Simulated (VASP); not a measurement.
Crystal: SiS2.

```xyz
3
Lattice="3.3855 0.0000 0.0000 -1.6927 2.9319 0.0000 0.0000 0.0000 6.1698" Properties=species:S:1:pos:R:3 pbc="T T T"
Si    0.0000    0.0000    0.0000
S     0.0000    1.9546    1.5209
S     1.6927    0.9773    4.6488
```

The cell was built by a generator and needn't be a form met in nature.

```yaml
Program: VASP 6.6.1
Task: relaxation of cell and atoms
Functional: PBE
Potentials_or_basis: VASP PAW PBE potentials, release 64 (Si, S)
Cutoff: 600 eV
k_mesh: 9 × 9 × 5
Occupations: gaussian, width 0.05 eV
Spin: no spin polarisation
```

At the start: pressure -11.5 GPa; volume 20.41 Å³/atom.

Task: How do energy, volume and symmetry change on relaxing?

Result: Over 25 steps the energy falls by 230.0 meV/atom and the volume is 20.83 Å³/atom (+2.0 %); space group P-3m1 (No. 164, to 0.05 Å).

The path:
```
step  energy change (eV)  largest force (eV/Å)  pressure (GPa)  volume (Å³)
   1              0.0000                2.6884          -11.47        61.24
   2             -0.3249                1.8283           14.90        49.07
   3             -0.6176                0.4052            0.46        53.56
   4             -0.6183                0.3136            0.99        53.34
   5             -0.6181                0.2485            1.37        53.19
   6             -0.6292                0.1531            0.77        53.97
   7             -0.6357                0.0185           -0.04        55.14
   8             -0.6451                0.0590           -0.18        55.59
   9             -0.6646                0.1789           -0.48        56.91
  10             -0.6734                0.4097           -0.65        59.50
  11             -0.6746                0.3218           -0.60        58.64
  12             -0.6815                0.1079            0.45        58.93
  13             -0.6824                0.0118            0.92        59.06
  14             -0.6858                0.0192            0.43        59.95
  15             -0.6865                0.0454            0.03        60.72
  16             -0.6875                0.0250           -0.28        61.18
  17             -0.6877                0.0799           -0.52        61.55
  18             -0.6884                0.0759           -0.34        61.64
  19             -0.6891                0.0680           -0.01        61.79
  20             -0.6891                0.0662            0.06        61.82
  21             -0.6895                0.0302            0.16        61.89
  22             -0.6896                0.0163            0.29        61.99
  23             -0.6899                0.0056            0.06        62.27
  24             -0.6899                0.0011           -0.04        62.40
  25             -0.6900                0.0120           -0.08        62.49
```

Final structure:
```
Si S
1.0
     3.30130    0.00000    0.00000
    -1.65065    2.85901    0.00000
     0.00000    0.00000    6.62090
Si S
1 2
Direct
  0.00000 0.00000 0.00000
  0.33333 0.66667 0.19974
  0.66667 0.33333 0.80026
```

Caveat: this functional lacks dispersion, which binds the layers, so the pressure and a relaxed spacing across them are unreliable.

Cost: the PBE cell relaxation behind this (3 atoms in its input) took 14 min of wall time on one MPI rank of AMD EPYC 7R43 (Zen 3). Launch command: `mpirun -np 1 vasp_std > vasp.out`. The host was shared, so the time is rough.
